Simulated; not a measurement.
# SiC (Fm-3m): further runs

Aim: see how the results for SiC move with the level of theory and the settings. Levels: PBE, LDA, PBEsol. Tasks: band structure.

Program: an electronic-structure code. These are calculated values, not measurements. Logs are shortened: lines on timing, memory, paths and dates and some standing lists are left out, and cuts for length are marked.

### 1 Starting point

Symmetry: Fm-3m, No. 225, cubic system. The conventional cell has a = 4.835 Å, b = 4.835 Å, c = 4.835 Å, α = 90.00°, β = 90.00°, γ = 90.00°. Si (site symmetry m-3m) has 6 C at 2.42 Å as nearest neighbours. C (site symmetry m-3m) is surrounded by 6 Si at 2.42 Å.

The cell was built by a generator and needn't be a form met in nature.

### 2 Band structure, PBE

input.yaml

```yaml
crystal:
  lattice:
    - [0.0, 2.41751191, 2.41751191]
    - [2.41751191, 0.0, 2.41751191]
    - [2.41751191, 2.41751191, 0.0]
  atoms:
    - { symbol: Si, position: [0.0, 0.0, 0.0] }
    - { symbol: C, position: [0.5, 0.5, 0.5] }
hamiltonian:
  xc: pbe
  pseudopotentials: { kind: paw }
kpoints:
  mp_grid: { grid: [10, 10, 10] }
  band_path:
    path:
      - [[0.0, 0.0, 0.0], [0.5, 0.0, 0.5], [0.5, 0.25, 0.75], [0.375, 0.375, 0.75], [0.0, 0.0, 0.0], [0.5, 0.5, 0.5], [0.625, 0.25, 0.625], [0.5, 0.25, 0.75], [0.5, 0.5, 0.5], [0.375, 0.375, 0.75]]
      - [[0.625, 0.25, 0.625], [0.5, 0.0, 0.5]]
    npoints: 14
scf:
  occupations: { method: fermi_dirac, width: 0.05 }
  n_extra_bands: 6
output:
  forces: true
  stress: true
  eigenvalues: true
  fatbands: false
```

Potentials or basis: built-in PAW.

Run with:

```console
$ dft run input.yaml --threads 2 --pin off --max-ram 5632MiB --backend cpu --events-out ev --progress --plain --runs-dir out
```

What it wrote:

```text
Warning: RAYON_NUM_THREADS=2 ignored (pool sized by the plan → 2); use --threads N
scf.n_extra_bands = 6 over 4 filled bands (N_el = 8.0): the run solves 10 bands
Engine: dft, aarch64-unknown-linux-gnu
Pseudopotentials: kind: paw
Pseudopotential: Si, paw, valence charge 4, recommended cutoff 420 eV (normal), Si.paw
Pseudopotential: C, paw, valence charge 4, recommended cutoff 420 eV (normal), C.paw
Functional definition: PBE
  parameter kappa = 0.804
  parameter beta = 0.06672455060314922
  exchange = pbe_x(kappa = kappa, mu = beta*pi^2/3)
  correlation = pbe_c(beta = beta)
Crystal: 2 atoms, lattice volume = 28.258 Å³
Basis set: ecut = 420 eV, 537 PW (Γ), exchange–correlation on 48×48×48 points (8 copies of the dense FFT grid, shifted against one another)
Bands: 10, of which v1, the nominal top of the filled ones, is band 4 counted from 1 (3 counted from 0)
Symmetry: 48 space group operations
Space group: Fm-3m (ITA 225), of the structure as read, at distance tolerance 3.0e-5 Å
k-points: 47 of 1000
Non-local potential: Si, projectors of the file, l = 0: 2, l = 1: 2, l = 2: 2
Non-local potential: C, projectors of the file, l = 0: 2, l = 1: 2, l = 2: 1
PAW form: soft (Blöchl's): semilocal exchange-correlation on the pseudo side does not see the compensation charge
PAW one-centre angular grid: Si, 110 points (default); XC on 64 Gauss nodes
PAW one-centre angular grid: C, 110 points (default); XC on 64 Gauss nodes
Initial density: superposition of atomic densities (neutral atoms: chi_scale 0, normalization atom), corrected by the library's trained network
Initial wavefunctions: pseudopotential atomic-orbital guess
Functional: x = pbe(κ = 0.804, μ = 0.2195149727645171), c = pbe(β = 0.06672455060314922)
SCF iter   1: F=—  HF=-883.423320 eV  |F-HF|=—  |Δ(HF+E_count)|=         —  Δρ=2.05e-3  dr2=1.06e-3  ethr=1.77e-3  ⟨swp⟩=6.4  Hψ=3272  notcnv=0  defer=1
preconditioner: auto → none  [metal: Δε(μ)=0.067 eV  Ē_g=12.039 eV  σ=0.050 eV  W_gap=0.31  n_scr=0 (ndim 8)  ℏωp=19.8 eV  f_vac=0.000  D(μ)=0.89/eV (n_scr^D=8)]
SCF iter   2: F=—  HF=-883.423064 eV  |F-HF|=—  |Δ(HF+E_count)|=   2.56e-4  Δρ=9.97e-4  dr2=2.40e-4  ethr=1.32e-5  ⟨swp⟩=1.3  Hψ=869  notcnv=0  defer=35
SCF iter   3: F=—  HF=-883.423126 eV  |F-HF|=—  |Δ(HF+E_count)|=   6.24e-5  Δρ=8.58e-5  dr2=2.23e-6  ethr=2.99e-6  ⟨swp⟩=1.9  Hψ=523  notcnv=0  defer=35
SCF iter   4: F=—  HF=-883.423130 eV  |F-HF|=—  |Δ(HF+E_count)|=   4.14e-6  Δρ=2.79e-5  dr2=1.02e-7  ethr=2.78e-8  ⟨swp⟩=2.1  Hψ=580  notcnv=0  defer=35
iter 5 did not close the SCF: its close was put off for the readings that it lacked (scf_convergence_deferred on its scf_iter line)
SCF iter   5: F=-883.423131 eV  HF=-883.423131 eV  |F-HF|=2.28e-10  |Δ(HF+E_count)|=   9.00e-8  Δρ=1.00e-6  dr2=8.37e-11  ethr=1.28e-9  ⟨swp⟩=2.6  Hψ=615  notcnv=0  defer=35
SCF iter   6: F=-883.423131 eV  HF=-883.423131 eV  |F-HF|=1.02e-12  |Δ(HF+E_count)|=  2.53e-10  Δρ=8.67e-8  dr2=2.55e-12  ethr=1.05e-12  ⟨swp⟩=4.6  Hψ=1989  notcnv=0
SCF 1 converged in 6 iterations: F = -883.423131 eV  dr2 = 2.55e-12
NSCF: frozen V_eff on 142 k-points
SCF converged after 6 iterations
Free energy (F): -883.423131 eV
Harris-Foulkes:  -883.423131 eV  (|F-HF|=1.02e-12)
Internal energy: -883.416025 eV  (E = F + TS)
E sigma→0 (E₀):  -883.419578 eV
Entropy (-TS):   -0.007105 eV (-3.553 meV/atom)
Fermi energy:    6.457058 eV
--- Per-component energies (eV) ---
  E_band       = 11.421653
  E_kinetic    = 113.568216
  E_local      = -91.412789  (includes V_loc(G=0)·N_el)
  E_nonlocal   = 49.880366
  E_hartree    = 22.957125
  E_xc         = -98.455242
  E_vxc        = -100.041706  (∫ρ·V_xc dr)
  E_paw        = -609.552873  (= ΣΔE_a)
  E_vpaw       = -6.486684  (= ΣTr[D̂ρ^β])
  E_aug_tail   = 0.000009  (compensation charges beyond the density's cutoff)
  E_ewald      = -270.400838
  E_smearing   = -0.007105  (= −TS)
  E_closure    = 0.000000  (closes the sum)
  Σ components = -883.423131   (vs F -883.423131, Δ=0.00e0)
--- Forces (eV/Å), atoms counted from 1 ---
  atom   1  Si    -0.00000000     0.00000000     0.00000000
  atom   2  C      0.00000000    -0.00000000     0.00000000
  max |Σ_I F_I| component: 3.40e-30 eV/Å
--- Stress (GPa, compression-positive) ---
      -38.349427       0.000000       0.000000
        0.000000     -38.349427       0.000000
        0.000000       0.000000     -38.349427
  P = ⅓ Tr σ = -38.3494 GPa (-383.494 kbar)
--- Band table (eV; the first three rows and the last of 47) ---
  k-point 0: bands = ["-6.6814", "6.5973", "6.5973", "6.5973", "6.7355", "14.0625", "14.0625", "14.0625", "15.2517", "15.2517"]
  k-point 1: bands = ["-6.5186", "4.9704", "6.5677", "6.5677", "8.0065", "13.3501", "13.3501", "13.4550", "15.3785", "15.6336"]
  k-point 2: bands = ["-6.0348", "3.0747", "6.5086", "6.5086", "8.8729", "12.1185", "12.1185", "12.5284", "15.6223", "16.6077"]
  k-point 46: bands = ["-2.4555", "0.7336", "1.6580", "2.5722", "8.0477", "11.5341", "13.6521", "14.8811", "16.2692", "18.5783"]
```

It took 0.84 s on 2 threads of Arm Neoverse V2, shared host; peak memory 0.26 GiB.

What came out:

```yaml
Free_energy: -883.4231 eV
Pressure: -38.3 GPa
Band_gap_on_the_k_mesh: none (metal or under the smearing width)
```

Levels at the corners of the path, in eV from the Fermi level:
```
point  band 1  band 2  band 3  band 4  band 5  band 6  band 7  band 8  band 9
    Γ  -13.14    0.14    0.14    0.14    0.28    7.61    7.61    7.61    8.79
    X   -9.29   -5.60   -3.43   -2.36   -2.36    4.51    8.74    8.74    9.15
    W   -8.86   -5.88   -4.37   -4.37    2.23    4.41    7.93    7.93   10.77
    K   -9.04   -6.19   -4.97   -1.74   -0.22    6.46    6.70    8.42    8.63
    Γ  -13.14    0.14    0.14    0.14    0.28    7.61    7.61    7.61    8.79
    L   -9.93   -8.06    0.04    0.04    3.07    3.56    3.56    4.55   11.06
    U   -9.04   -6.19   -4.97   -1.74   -0.22    6.46    6.70    8.42    8.63
    W   -8.86   -5.88   -4.37   -4.37    2.23    4.41    7.93    7.93   10.77
    L   -9.93   -8.06    0.04    0.04    3.07    3.56    3.56    4.55   11.06
    K   -9.04   -6.19   -4.97   -1.74   -0.22    6.46    6.70    8.42    8.63
    U   -9.04   -6.19   -4.97   -1.74   -0.22    6.46    6.70    8.42    8.63
    X   -9.29   -5.60   -3.43   -2.36   -2.36    4.51    8.74    8.74    9.15
```

Caveat: the pressure on the cell as given is tens of GPa.

### 3 Band structure, LDA

Edit input.yaml of step 2 so:

```diff
@@ -9,3 +9,3 @@
 hamiltonian:
-  xc: pbe
+  xc: lda
   pseudopotentials: { kind: paw }
@@ -26 +26,5 @@
   fatbands: false
+  write_density: true
+  write_potential: true
+  elf: true
+  volumetric_format: npy
```

Potentials or basis: built-in PAW.

Run with:

```console
$ dft run input.yaml --threads 2 --pin off --max-ram 5632MiB --backend cpu --events-out ev --progress --plain --runs-dir out
```

Wall time 0.85 s (2 threads of Arm Neoverse V2, shared host); peak memory 0.27 GiB.

It converged, with:

```yaml
Free_energy: -848.1547 eV
Pressure: -42.5 GPa
Band_gap_on_the_k_mesh: none (metal or under the smearing width)
```

Levels at the corners of the path, in eV from the Fermi level:
| point | band 2 | band 3 | band 4 | band 5 | band 6 | band 7 |
| --- | --- | --- | --- | --- | --- | --- |
| Γ | 0.14 | 0.14 | 0.14 | 0.37 | 7.50 | 7.50 |
| X | -5.60 | -3.41 | -2.35 | -2.35 | 4.47 | 8.63 |
| W | -5.89 | -4.37 | -4.37 | 2.19 | 4.39 | 7.85 |
| K | -6.20 | -4.96 | -1.74 | -0.23 | 6.41 | 6.63 |
| Γ | 0.14 | 0.14 | 0.14 | 0.37 | 7.50 | 7.50 |
| L | -8.06 | 0.04 | 0.04 | 3.11 | 3.52 | 3.52 |
| U | -6.20 | -4.96 | -1.74 | -0.23 | 6.41 | 6.63 |
| W | -5.89 | -4.37 | -4.37 | 2.19 | 4.39 | 7.85 |
| L | -8.06 | 0.04 | 0.04 | 3.11 | 3.52 | 3.52 |
| K | -6.20 | -4.96 | -1.74 | -0.23 | 6.41 | 6.63 |
| U | -6.20 | -4.96 | -1.74 | -0.23 | 6.41 | 6.63 |
| X | -5.60 | -3.41 | -2.35 | -2.35 | 4.47 | 8.63 |

Caveat: the pressure on the cell as given is tens of GPa; the PAW data sets come from PBE, with cores solved anew for the run's functional, which leaves a small shift of forces and pressure.

### 4 Band structure, PBEsol

Edit input.yaml of step 3 so:

```diff
@@ -9,3 +9,3 @@
 hamiltonian:
-  xc: lda
+  xc: pbesol
   pseudopotentials: { kind: paw }
@@ -26,5 +26 @@
   fatbands: false
-  write_density: true
-  write_potential: true
-  elf: true
-  volumetric_format: npy
```

Run with:

```console
$ dft run input.yaml --threads 2 --pin off --max-ram 5632MiB --backend cpu --events-out ev --progress --plain --runs-dir out
```

It took 0.86 s on 2 threads of Arm Neoverse V2, shared host; peak memory 0.26 GiB.

Results (log left out):

| Quantity | Value |
| --- | --- |
| Free energy | -864.8879 eV |
| Pressure | -41.2 GPa |
| Band gap on the k mesh | none (metal or under the smearing width) |

Levels at the corners of the path, in eV from the Fermi level:
```
point  band 1  band 2  band 3  band 4  band 5  band 6  band 7  band 8  band 9
    Γ  -13.14    0.15    0.15    0.15    0.34    7.60    7.60    7.60    8.71
    X   -9.25   -5.65   -3.39   -2.37   -2.37    4.38    8.75    8.75    9.15
    W   -8.82   -5.87   -4.42   -4.42    2.24    4.41    7.88    7.88   10.71
    K   -9.00   -6.20   -5.01   -1.76   -0.23    6.41    6.70    8.37    8.61
    Γ  -13.14    0.15    0.15    0.15    0.34    7.60    7.60    7.60    8.71
    L   -9.91   -8.08    0.03    0.03    3.04    3.54    3.54    4.55   10.96
    U   -9.00   -6.20   -5.01   -1.76   -0.23    6.41    6.70    8.37    8.61
    W   -8.82   -5.87   -4.42   -4.42    2.24    4.41    7.88    7.88   10.71
    L   -9.91   -8.08    0.03    0.03    3.04    3.54    3.54    4.55   10.96
    K   -9.00   -6.20   -5.01   -1.76   -0.23    6.41    6.70    8.37    8.61
    U   -9.00   -6.20   -5.01   -1.76   -0.23    6.41    6.70    8.37    8.61
    X   -9.25   -5.65   -3.39   -2.37   -2.37    4.38    8.75    8.75    9.15
```

Caveat: the pressure on the cell as given is tens of GPa; the PAW data sets come from PBE, with cores solved anew for the run's functional, which leaves a small shift of forces and pressure.

### 5 The runs side by side

| level | gap on the mesh (eV) | pressure (GPa) |
| --- | --- | --- |
| PBE | none | -38.3 |
| LDA | none | -42.5 |
| PBEsol | none | -41.2 |

Alike in all rows: task band structure; potentials or basis built-in PAW; no spin polarisation; cell as given; k mesh 10 × 10 × 10; cutoff (eV) 420; smearing fermi-dirac 0.05 eV.

Every run on the cell as given and a fine mesh finds a metal. The pressure there spans -42.5 GPa (LDA) to -38.3 GPa (PBE); a positive pressure means that this level wants a larger cell, a negative one a smaller.

Caveats: the pressure on the cell as given is tens of GPa; the PAW data sets come from PBE, with cores solved anew for the run's functional, which leaves a small shift of forces and pressure (some runs).

Absolute energies hang on the potentials; compare differences alone.
